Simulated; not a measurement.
ZrS (zincblende type), DFT, PBE, all-electron LAPW, scalar-relativistic, on 1 thread of Arm Neoverse V1 (shared host).

Command: `dft run input.yaml --threads 1 --pin off --max-ram 2048MiB --backend cpu --events-out ev --progress --plain --runs-dir out`

```yaml
crystal:
  lattice:
    - [0.0, 2.5516290396, 2.5516290396]
    - [2.5516290396, 0.0, 2.5516290396]
    - [2.5516290396, 2.5516290396, 0.0]
  atoms:
    - { symbol: Zr, position: [0.0, 0.0, 0.0] }
    - { symbol: S, position: [0.25, 0.25, 0.25] }
kpoints:
  mp_grid: { grid: [13, 13, 13] }
scf:
  occupations: { method: fermi_dirac, width: 0.05 }
hamiltonian:
  xc: pbe
  pseudopotentials: { kind: all_electron, lapw: { basis_error: 0.001 } }
output:
  forces: true
  stress: true
  eigenvalues: true
  populations: true
```

Question: How large is the problem that the program sets up?

Answer: 84 irreducible k-points, 387 plane waves at Γ, 27 bands.

Question: About how long does it take?

Answer: 47 s of wall time for 9 SCF iterations. Times on shared machines scatter by tens of per cent.
